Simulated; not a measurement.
All numbers below come from DFT PBE, scalar-relativistic, plane waves, PAW. Settings: cutoff 420 eV, Γ-centred meshes spaced at most about 0.3 Å⁻¹, and about 0.25 Å⁻¹ or finer for metals (2π included), Gaussian smearing. No spin polarisation in the final relaxations.

These are static total energies at zero pressure. All come from trial cells, and lower structures may exist.

Question: These unrelaxed guesses for GaP₄ are each relaxed within their symmetry. Order them by the energy at which they end, lowest first.
A.

```xyz
5
Lattice="4.8321 0.0000 0.0000 0.0000 4.8321 0.0000 0.0000 0.0000 4.3113" Properties=species:S:1:pos:R:3 pbc="T T T"
Ga    0.0000    0.0000    0.0000
P     3.8345    2.4160    0.0000
P     0.9976    2.4160    0.0000
P     2.4160    3.8345    0.0000
P     2.4160    0.9976    0.0000
```

B.

```xyz
5
Lattice="4.9474 0.0000 0.0000 0.0000 4.9474 0.0000 0.0000 0.0000 4.9474" Properties=species:S:1:pos:R:3 pbc="T T T"
Ga    0.0000    0.0000    0.0000
P     1.2061    3.7413    3.7413
P     3.7413    1.2061    3.7413
P     3.7413    3.7413    1.2061
P     1.2061    1.2061    1.2061
```

C.

```xyz
5
Lattice="-3.3824 3.3824 2.1002 3.3824 -3.3824 2.1002 3.3824 3.3824 -2.1002" Properties=species:S:1:pos:R:3 pbc="T T T"
Ga    0.0000    0.0000    0.0000
P     1.3443    2.7106    0.0000
P     2.0381    0.6718    2.1002
P    -0.6718    2.0381    2.1002
P     4.0542    1.3443    0.0000
```

D.

```xyz
5
Lattice="2.2981 -3.5554 0.0000 2.2981 3.5554 0.0000 0.0000 0.0000 6.4209" Properties=species:S:1:pos:R:3 pbc="T T T"
Ga    2.2981    0.0000    0.0000
P     2.2981   -2.1003    4.3496
P     2.2981    2.1003    4.3496
P     2.2981    2.1003    2.0714
P     2.2981   -2.1003    2.0714
```

Answer: D (ends in Cmmm, 0 meV/atom), A (ends in P4/mmm, 40 meV/atom), B (ends in P-43m, 195 meV/atom), C (ends in I4/m, 219 meV/atom). Even the lowest end lies +0.20 eV/atom against the elements.

No dispersion correction is applied, so the spacing and binding between layers, chains or molecules are poorly described (I4/m), and this can change margins and order among such cells. In Cmmm, P4/mmm, P-43m, I4/m an odd number of electrons in the primitive cell allows no gap without spin; a larger cell or a magnetic state could open one. A magnetic state wasn't ruled out in cells without spin, among them Cmmm, P4/mmm, P-43m, I4/m. Cells relaxed within their symmetry can be saddle points. Some candidate types were left out of the draw beforehand, so a known form may be missing.

Run times: 4 of the runs behind this (PBE cell relaxation; inputs of 5 atoms) took 44 to 71 s of wall time each, on one thread of Arm Neoverse V1. Launch command: `dft run input.yaml --threads 1 --pin off --max-ram 2560MiB --backend cpu --events-out ev --progress --plain --runs-dir out`. The hosts were shared, so the times are rough. The program was a development build.
